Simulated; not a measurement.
# Ti5Si3 at a changed volume: Coordination and ⁴⁹Ti quadrupole coupling

Cell: a COD entry, relaxed with PBE at fixed cell and then changed (volume scaled by 0.96, ions relaxed).

```cif
data_Ti5Si3
_symmetry_space_group_name_H-M 'P6_3/mcm'
_symmetry_Int_Tables_number 193
_cell_length_a 7.3641
_cell_length_b 7.3641
_cell_length_c 5.0922
_cell_angle_alpha 90.000
_cell_angle_beta 90.000
_cell_angle_gamma 120.000
loop_
_atom_site_label
_atom_site_type_symbol
_atom_site_symmetry_multiplicity
_atom_site_Wyckoff_symbol
_atom_site_fract_x
_atom_site_fract_y
_atom_site_fract_z
Ti1 Ti 4 d 0.3333 0.6667 0.0000
Ti5 Ti 6 g 0.2485 0.0000 0.2500
Si Si 6 g 0.6072 0.0000 0.2500
```

One atom of each set is listed.

Computed with an electronic-structure code: DFT, PBE, plane waves and PAW, scalar-relativistic, 420 eV cutoff, Γ-centred 6×6×7 k-points, Fermi–Dirac smearing 0.05 eV.

Q(⁴⁹Ti) = 247.0 mb.

Problem. Rank these Ti sites by |C_Q|, smallest first.
A. Ti5: 5 Si at 2.53–2.76 Å, 10 Ti at 3.09–3.17 Å
B. Ti1: 8 Ti at 2.55–3.09 Å, 6 Si at 2.60 Å

Solution. B (5.94 MHz, η = 0.00), A (23.0 MHz, η = 0.24).

An axis of threefold or higher order runs through Ti1, so V_zz lies along it and η is zero.

The run finds no gap above 0.1 eV (a metal, or nearly one), so the gradients can move by 10 % or more with the k-mesh. At this changed cell the PBE pressure is 6 GPa.

Cost: the run behind this (16 atoms in its input) took 13 s on 4 threads of AMD EPYC 9R45 (Zen 5), with a peak memory of 1.2 GiB. The command was `dft run input.yaml --threads 4 --pin off --max-ram 8192MiB --backend cpu --events-out ev --progress --plain --runs-dir out`. The host was shared with other jobs. The program was a development build.
